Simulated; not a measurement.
**Formation energy of GdBi in the zincblende structure**

Computed with an electronic-structure code (plane waves, PAW, 500 eV cutoff): r²SCAN, scalar-relativistic, collinear spin, Γ-centred 8×8×4 mesh, 0.05 eV Gaussian smearing. The datasets are the program's generated set soft_2.

This is a trial structure: such lanthanide and actinide compounds mostly take the rock-salt structure.

Symmetry: F-43m, No. 216, cubic system. The conventional cell has a = 7.113 Å, b = 7.113 Å, c = 7.113 Å, α = 90.00°, β = 90.00°, γ = 90.00°. Gd (site symmetry -43m) has 4 Bi at 3.08 Å as nearest neighbours. Bi (site symmetry -43m) has 4 Gd at 3.08 Å as nearest neighbours. (Neighbours are counted to 15 % beyond the shortest distance.)

The elements were computed in their standard states with the same datasets, cutoff and functional. The compound's run is antiferromagnetic, with site spin moments Gd 7.12, -7.12 μB. Total energies depend on the potentials used, so only differences within one code and one set of settings carry meaning.

Energy of the relaxed cell (4 atoms, smearing extrapolated to zero): -43516.771 eV. Elements, in eV/atom: Gd -9346.238, Bi -12411.057.

Problem. What is the formation energy?

Solution. [-43516.771 − (2 × -9346.238 + 2 × -12411.057)] / 4 = -0.55 eV/atom, or -53 kJ per mole of atoms.

The value is for 0 K, without zero-point energy. A negative value shows stability against the elements alone, not against other compounds or structures.

Bader charges against formal ones: Gd +1.60 (+3), Bi −1.60 (−3). The cations give up 53 % of the formal charge; Bader charges stay under formal ones because the anions' density reaches into the cations' basins, the more so the higher the formal charge and the softer the anion.

Formal charges Gd³⁺, Bi³⁻ leave Gd³⁺ with an open 4f⁷ shell. A part-filled shell gives a gap only if something splits it: here on each such atom exchange fills one spin channel and leaves the other empty, so the half-filled shell acts almost as a closed one, and the gap is 1.42 eV.

Semilocal functionals without a U place occupied f levels too high and empty ones too low, so gaps that touch them come out too small. No spin–orbit coupling, a notable omission for heavy elements. The run wasn't fully tested for a lower electronic state. Site moments are of spin, integrated over atomic spheres.

The run behind this (4 atoms in its input, 2 SCF iterations) took 4.3 min of wall time on 2 threads of AMD EPYC 7R13 (Zen 3), with a peak memory of 1.8 GiB. Command: `dft run input.yaml --threads 2 --pin off --max-ram 2662MiB --backend cpu --events-out ev --progress --plain --runs-dir out`. The host was shared, and the program was a development build.
